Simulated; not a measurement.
A crystal relaxed with r2SCAN has space group P2 (No. 3) and a = 4.644 Å, b = 5.570 Å, c = 4.974 Å, β = 90.9°.

```json
{"atom": "Hf", "site": "1a", "x": "0.0000", "y": "0.9289", "z": "0.0000"}
{"atom": "Xx", "site": "1b", "x": "0.0000", "y": "0.5643", "z": "0.5000"}
{"atom": "Xx", "site": "1c", "x": "0.5000", "y": "0.4235", "z": "0.0000"}
{"atom": "Xx", "site": "1d", "x": "0.5000", "y": "0.0752", "z": "0.5000"}
{"atom": "O", "site": "2e", "x": "0.7707", "y": "0.6278", "z": "0.1710"}
{"atom": "O", "site": "2e", "x": "0.7653", "y": "0.8636", "z": "0.6532"}
{"atom": "O", "site": "2e", "x": "0.2628", "y": "0.3687", "z": "0.3232"}
{"atom": "O", "site": "2e", "x": "0.2887", "y": "0.1439", "z": "0.8205"}
```

With r2SCAN the valence top lies at Γ and the conduction bottom at k = (0.010, -0.083, 0), 3.15 eV higher; the smallest vertical gap, at Γ, is 3.16 eV. Least and direct gap differ so little that the kind isn't settled. The HSE06 gap is indirect, 4.375 eV (Γ to k = (0.010, -0.083, 0)), below the direct gap of 4.379 eV at Γ. Least and direct gap differ so little that the kind isn't settled. Meshes: r2SCAN 6×6×6, HSE06 4×4×4. r2SCAN's ε∞ is 6.4, 6.2 and 5.4 along x, y and z.

Task: Which element is Xx?
A. Sn
B. Ti
C. Zr

Result: B. Xx is Ti: HfTi3O8 on the sites of polar orthorhombic HfO2 (relaxed group P2). Hf is surrounded by 6 O at 2.02–2.17 Å; Ti is surrounded by 6 O at 1.87–2.14 Å; Ti is surrounded by 6 O at 1.89–2.04 Å; Ti is surrounded by 6 O at 1.86–2.15 Å; O is surrounded by 2 Ti at 1.89–1.97 Å and 1 Hf at 2.17 Å; O is surrounded by 2 Ti at 1.86–2.14 Å and 1 Hf at 2.06 Å; O is surrounded by 3 Ti at 1.87–2.15 Å; O is surrounded by 2 Ti at 1.92–2.04 Å and 1 Hf at 2.02 Å.

(Calculated; spin-unpolarised; the phase may be known or hypothetical.)

No spin-orbit coupling is included; it can move band edges with weight on the heavy atoms by tenths of an eV.

Where an edge lies off the special points, it is a point of the mesh or the k point where a search put PBE's edge or least direct gap, reused for the other functionals, whose own edges may lie a little apart.

Coordinates of k points refer to the reciprocal vectors of the primitive cell of the runs.

The meshes of the hybrids are coarse, so their gaps aren't converged to the digits shown.

For a response run the program warns that the ground state's bands aren't all converged, so ε∞ carries an extra error.

Cost: 7 timed runs behind this (inputs of 12 atoms) needed 18 s to 3.2 min of wall time each (median 2.1 min), on one NVIDIA H100 GPU, with 2 threads of AMD EPYC 7R13 (Zen 3). Of these: PBE band structure, 18 s; r2SCAN single point, 31 s; r2SCAN relaxation, 37 s; HSE06 single point, 2.3 min; PBE relaxation, 3.2 min. This isn't a like-for-like benchmark. The hosts were shared with other jobs. The program was a development build.
